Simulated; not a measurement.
Energy ranking of P3C structures

All numbers below come from DFT PBE, scalar-relativistic, plane waves, PAW. All cells share a 420 eV cutoff and Γ-centred k meshes spaced at most about 0.3 Å⁻¹ (about 0.25 or finer for metals, 2π included). No spin polarisation.

The zero of energy is the elements' standard structures at the same level; no fitted shifts are applied. The references include black phosphorus.

All energies are static (0 K, no zero-point motion). Larger cells and other orderings weren't all tried, so the list isn't exhaustive. Weakly bound directions are ill-defined at this level, which has no dispersion term (Cmmm, P-6m2, P6_3/mmc), and this can change margins and order among such cells. In Im-3m, Cmmm, P-6m2, Fm-3m, Pm-3m an odd number of electrons in the primitive cell allows no gap without spin; a larger cell or a magnetic state could open one. The reference forms of C and P are held partly by dispersion forces, which this level lacks.

Invented guesses were relaxed alike, and ends that match in structure were merged. ΔE counts from the first row. Coordination counts P atoms around C (those within 1.25 times the shortest such distance or 1.15 times the sum of covalent radii; a plus sign parts nearer from farther groups; the shortest distance is added where it is long for a bond). The ends were matched against large subsets of the Crystallography Open Database and the Materials Project, so a missing match doesn't prove that a structure is unreported.

```csv
#,reached from,type and space group,atoms,Å³/atom,coordination,ΔE (meV/atom),gap on mesh (eV),in databases
1,Sb3Au type (Im-3m),Im-3m (No. 229),4,11.9,C 6 from 2.3 Å,0,0.00,no match
2,AlV3 type (Cmmm),Cmmm (No. 65),4,14.3,C 4,172,0.00,no match
3,HgAu3 type (P-6m2),P-6m2 (No. 187),4,12.2,C 6,199,0.00,no match
4,ScAu3 type (P6_3/mmc),P6_3/mmc (No. 194),8,25.9,C 6,217,0.00,no match
5,Ta3Ru type (Fm-3m),"BiF3 (D0_3), Fm-3m (No. 225)",4,11.9,C 8+6 from 2.5 Å,678,0.00,no match
6,CaPb3 type (Pm-3m),"Cu3Au (L1_2), Pm-3m (No. 221)",4,12.5,C 12 from 2.6 Å,857,0.00,no match
```

The lowest: Space group Im-3m (No. 229), cubic, a = 4.570 Å. P has 2 C at 2.28 Å and 4 P at 2.28 Å; C has 6 P at 2.28 Å. Its energy over the elements is +0.90 eV/atom. A positive value: parting into the elements would lower its energy. An observed structure of this formula, if there is one, may be missing.

```
CELL_PARAMETERS angstrom
-2.28491 2.28491 2.28491
2.28491 -2.28491 2.28491
2.28491 2.28491 -2.28491
ATOMIC_POSITIONS crystal
P 0.00000 0.50000 0.50000
P 0.50000 0.00000 0.50000
P 0.50000 0.50000 0.00000
C 0.00000 0.00000 0.00000
```

The second: Space group Cmmm (No. 65), orthorhombic, a = 2.698 Å, b = 5.965 Å, c = 7.091 Å. P on a site of symmetry mm2 has 2 C at 1.87 Å and 5 P at 2.59–2.70 Å; P on a site of symmetry mmm has 6 P at 2.62–2.70 Å; C is surrounded by 4 P at 1.87 Å. Counting P atoms around C, the first has C 6 from 2.3 Å and the second has C 4. The first holds P–P bonds in all directions (shortest 2.28 Å); in the second the shortest P–P distance is 2.59 Å, near bonding range too. Cells relaxed within their symmetry can be saddle points.

```cif
data_structure
_symmetry_space_group_name_H-M 'Cmmm'
_symmetry_Int_Tables_number 65
_cell_length_a 2.6977
_cell_length_b 5.9654
_cell_length_c 7.0911
_cell_angle_alpha 90.000
_cell_angle_beta 90.000
_cell_angle_gamma 90.000
_cell_volume 114.12
loop_
_atom_site_label
_atom_site_type_symbol
_atom_site_symmetry_multiplicity
_atom_site_Wyckoff_symbol
_atom_site_fract_x
_atom_site_fract_y
_atom_site_fract_z
_atom_site_occupancy
P1 P 4 l 0.50000 0.00000 0.81720 1
P2 P 2 d 0.00000 0.00000 0.50000 1
C1 C 2 a 0.00000 0.00000 0.00000 1
```

Some candidate types were left out of the draw beforehand, so a known form may be missing.
